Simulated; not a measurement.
⁹¹Zr NMR of the central transition in ZrO2 under strain

Cell: a structure deposited in the COD, relaxed with PBE at fixed cell and then changed (z compressed by 2 %, ions relaxed).

```
Zr O
1.0
     0.00000    2.54500    2.49410
     2.54500    0.00000    2.49410
     2.54500    2.54500    0.00000
Zr O
1 2
Direct
  0.00000 0.00000 0.00000
  0.25000 0.25000 0.25000
  0.75000 0.75000 0.75000
```

Sites (sets of like atoms) are named by element and the number of their first atom in this list.

Method: Kohn–Sham DFT, PBE, plane waves and PAW, scalar-relativistic, 420 eV cutoff, Γ-centred 10×10×10 k-points, Fermi–Dirac smearing 0.02 eV.

⁹¹Zr has I = 5/2 and Q = -176.0 mb (Pyykkö 2018); at 21.1 T its Larmor frequency is ν₀ = 83.9 MHz. Only the quadrupole interaction is simulated: positions count from each site's isotropic chemical shift, and J coupling is left out, as are shift anisotropy and dipolar coupling, which fast spinning averages.

Task: Simulate the second-order pattern (fast magic-angle spinning, Gaussian broadening 0.09 kHz) of site Zr (8 O at 2.19 Å).

Result: The calculation gives C_Q = -4.44 MHz and η = 0.00, so ν_Q = 0.666 MHz and the centre of gravity lies at -16.8 ppm (-1.41 kHz).

offset (kHz), height and a bar:
```
   -3.679          0 
   -3.592          0 
   -3.506          3 #
   -3.420          4 #
   -3.333          4 #
   -3.247          4 #
   -3.160          5 #
   -3.074          5 #
   -2.987          5 #
   -2.901          5 #
   -2.815          5 ##
   -2.728          5 ##
   -2.642          5 ##
   -2.555          5 ##
   -2.469          6 ##
   -2.383          6 ##
   -2.296         11 ###
   -2.210         67 ####################
   -2.123         70 #####################
   -2.037         48 ##############
   -1.951         41 ############
   -1.864         37 ###########
   -1.778         35 ##########
   -1.691         33 ##########
   -1.605         32 ##########
   -1.519         32 ##########
   -1.432         32 #########
   -1.346         32 #########
   -1.259         33 ##########
   -1.173         33 ##########
   -1.086         35 ##########
   -1.000         36 ###########
   -0.914         39 ############
   -0.827         43 #############
   -0.741         50 ###############
   -0.654         62 ###################
   -0.568        100 ##############################
   -0.482         66 ####################
   -0.395          3 #
   -0.309          0
```

An axis of threefold or higher order runs through Zr, so V_zz lies along it and η is zero.

Without spin–orbit coupling (the program notes it for Zr) the gradients can shift by some per cent, and by up to a factor of two, as the program warns. At this changed cell the PBE pressure is 9 GPa.

The relaxation (1 step) took 3.8 s of wall time (3.7 s of CPU time) and 0.47 GiB at its peak, on 1 thread of Intel Xeon Platinum 8488C (Sapphire Rapids) (x86_64; 16 cores open to the job, memory cap 3.0 GiB, no GPU), a shared host with a load of 0.2 a core.
